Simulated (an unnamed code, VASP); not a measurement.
## Two plane-wave programs on BP

```xyz
2
Lattice="3.1791 0.0000 0.0000 -1.5896 2.7532 0.0000 0.0000 0.0000 28.0000" Properties=species:S:1:pos:R:3 pbc="T T T"
B     0.0000    1.8355   14.0000
P     1.5896    0.9177   14.0000
```

The cell was built by a generator and needn't be a form met in nature.

Alike in both runs: functional LDA; k mesh 12 × 12 × 1; occupations gaussian, width 0.02 eV; no spin polarisation.

The unnamed code relaxed the structure, and its values are those at the end. VASP's run is a single point on that final structure, the one shown.

```csv
,VASP,unnamed code
version,VASP 6.6.1,unnamed code
potentials or method,"VASP PAW LDA potentials, release 64 (B, P)","scalar-relativistic, plane waves, PAW"
plane-wave cutoff (eV),520,420
valence electrons in the cell,8,8
```

The unnamed code gave:

| Quantity | Value |
| --- | --- |
| gap on the k mesh at the Fermi level (eV) | 0.80 |
| least direct gap on the mesh (eV) | 0.80 |

Which values does VASP return?

gap on the k mesh at the Fermi level (eV): 0.82; least direct gap on the mesh (eV): 0.82.

The unnamed code warned: «structure_snapped_to_symmetry».

Time and hardware:

- unnamed code: 18 s of wall time on 1 thread of an Intel Xeon Platinum 8375C (Ice Lake), started by `dft run input.yaml --threads 1 --pin off --max-ram 3072MiB --backend cpu --events-out ev --progress --plain --runs-dir out`.

Each time is that of a single run on a host shared with other jobs, which can slow it. The unnamed code's time covers its whole relaxation, of 3 steps. The unnamed code was a development build. These times show the scale of the cost.
